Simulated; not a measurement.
## Structure relaxation of AsI3

The calculation used DFT PBE, scalar-relativistic, plane waves, PAW. Cutoff 420 eV, Γ-centred k mesh, Gaussian smearing, no spin polarisation in the final step.

AsI3 was placed on the Cu3Au (L1_2) structure type (Pm-3m, No. 221), with As in place of Au, I in place of Cu, at a guessed volume.

```xyz
4
Lattice="5.4184 0.0000 0.0000 0.0000 5.4184 0.0000 0.0000 0.0000 5.4184" Properties=species:S:1:pos:R:3 pbc="T T T"
As    0.0000    0.0000    0.0000
I     0.0000    2.7092    2.7092
I     2.7092    0.0000    2.7092
I     2.7092    2.7092    0.0000
```

Steps on the 4×4×4 mesh (4 atoms). 5 of 5 steps are shown, and the free energy counts from the last. Trial steps that were taken back and renewals of the plane-wave basis can be among the rows.

```tsv
step	ΔF (meV/atom)	V (Å³/atom)	P (GPa)
1	162.6	39.77	-4.22
2	51.6	35.08	-3.11
3	-0.3	30.00	0.49
4	-0.8	30.60	-0.15
5	0.0	30.60	-0.17
```

A final relaxation ran on a 10×10×10 mesh. The relaxed crystal, Pm-3m (No. 221):

```
As I
1.0
     4.97331    0.00000    0.00000
     0.00000    4.97331    0.00000
     0.00000    0.00000    4.97331
As I
1 3
Cartesian
  0.0000 0.0000 0.0000
  0.0000 2.4867 2.4867
  2.4867 0.0000 2.4867
  2.4867 2.4867 0.0000
```

```yaml
Volume_per_atom: 30.75 Å³
Density: 6.15 g/cm³
Energy_over_the_elements: 0.72 eV/atom
Gap_on_the_10×10×10_mesh: 0 eV (a metal)
```

Energies over the elements count from the elements' standard structures at the same level, with no empirical corrections.

The final run used a 10×10×10 mesh on its 4-atom cell and 0.10 eV smearing. For metals, differences of a few meV/atom aren't resolved. Spin–orbit coupling is left out.

A structure relaxed within its symmetry needn't be a true minimum.

Cost: 3 runs of about 1.2 core-minutes in all, on Intel Xeon (Skylake/Cascade Lake) (shared hosts).